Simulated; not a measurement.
Structure optimisation: manganese, diamond

These are results of DFT, revPBE, plane waves (420 eV) with PAW, scalar-relativistic, not measurements. (PAW data from PBE, frozen cores regenerated.)

k-point mesh 11×11×11, Fermi-Dirac smearing 0.05 eV, starting moments 3.00 ×2 μB. Cell and atoms relax.

Starting structure:

```
Mn
1.0
     0.00000    2.51257    2.51257
     2.51257    0.00000    2.51257
     2.51257    2.51257    0.00000
Mn
2
Direct
  0.12500 0.12500 0.12500
  0.87500 0.87500 0.87500
```

Task: What cell does the relaxation end in?

Result: Fd-3m with a = 4.981 Å; 15.45 Å³ per atom against 15.86 at the start (-2.6 %).

Task: How much energy does the relaxation gain?

Result: 4.6 meV per atom.

Path of the relaxation (the plane waves are chosen anew near the end, which can shift the energy a little):

| step | E − E(final) (meV/atom) | V (Å³/atom) | P (GPa) | max force (eV/Å) |
| --- | --- | --- | --- | --- |
| 0 | 4.56 | 15.862 | -3.46 | 0.000 |
| 1 | 0.62 | 15.605 | -1.37 | 0.000 |
| 2 | -0.09 | 15.441 | 0.06 | 0.000 |
| 3 | -0.09 | 15.448 | 0.00 | 0.000 |
| 4 | 0.00 | 15.448 | 0.00 | 0.000 |

Task: Which magnetic state does it end in?

Result: non-magnetic.

Cost: the revPBE relaxation behind this (2 atoms in its input) needed 8.2 s (wall time) on 2 threads of Intel Xeon Platinum 8488C (Sapphire Rapids). The command was `dft run input.yaml --threads 2 --pin off --max-ram 5120MiB --backend cpu --events-out ev --progress --plain --runs-dir out`. The host was shared, so the time is rough. The program was a development build.
